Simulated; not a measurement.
Runs of the program on FeF3. All rows change the cell; the cell of one of them follows. The structure is cubic, space group Pm-3m (No. 221). The conventional cell has a = 3.976 Å, b = 3.976 Å, c = 3.976 Å, α = 90.00°, β = 90.00°, γ = 90.00°. Fe (site symmetry m-3m) is surrounded by 6 F at 1.99 Å. Around F (site symmetry 4/mmm) lie 2 Fe at 1.99 Å. F (site symmetry 4/mmm) is surrounded by 2 Fe at 1.99 Å. The cell comes from a database or a generator and needn't be the stable form of this composition.

```csv
level,spin,U,k mesh,cutoff (eV),gap on the mesh (eV),pressure (GPa),moment (μB)
r2SCAN+U,"collinear, ferrimagnetic start",Fe d U = 2 eV,4 × 4 × 5,500,3.32,-8.5,0.00
r2SCAN+U,"collinear, ferrimagnetic start",Fe d U = 6 eV,5 × 5 × 3,500,4.23,(a),0.00
r2SCAN+U,"collinear, antiferromagnetic start",Fe d U = 6 eV,4 × 4 × 4,500,4.86,(b),0.00
PBEsol+U,"collinear, antiferromagnetic start",Fe d U = 5 eV,4 × 4 × 5,420,3.27,-7.4,0.00
PBEsol+U,"collinear, antiferromagnetic start",Fe d U = 7 eV,5 × 5 × 3,420,3.30,-6.7,0.00
```

Alike in all rows: task single point; potentials or basis built-in PAW; cell another cell of the same crystal, with 8 atoms; smearing gaussian 0.05 eV.

**Question.** Estimate the missing entries.

**Answer.** (a) -7.5; (b) -7.9.

Caveats: the magnetic or orbital state may not be the lowest; the PAW data sets come from PBE, with cores solved anew for the run's functional, which leaves a small shift of forces and pressure; odd divisions of the mesh miss points on the zone boundary, where band edges often lie, so the gap on the mesh can be too wide (some runs).

A k mesh can miss the band edges.

Not every run made on this cell is shown here.

Wall-clock times with 8 atoms in the input: PBEsol+U single point (2 runs), 4.1 to 4.6 s each; r2SCAN+U single point (3 runs), 6.8 to 20 s each. They ran on 4 threads of AMD EPYC 9R14 (Zen 4) or Arm Neoverse V1. Launch command: `dft run input.yaml --threads 4 --pin off --max-ram 11264MiB --backend cpu --events-out ev --progress --plain --runs-dir out`. Each time covers all that its run computed. The hosts were shared with other jobs. The program was a development build.
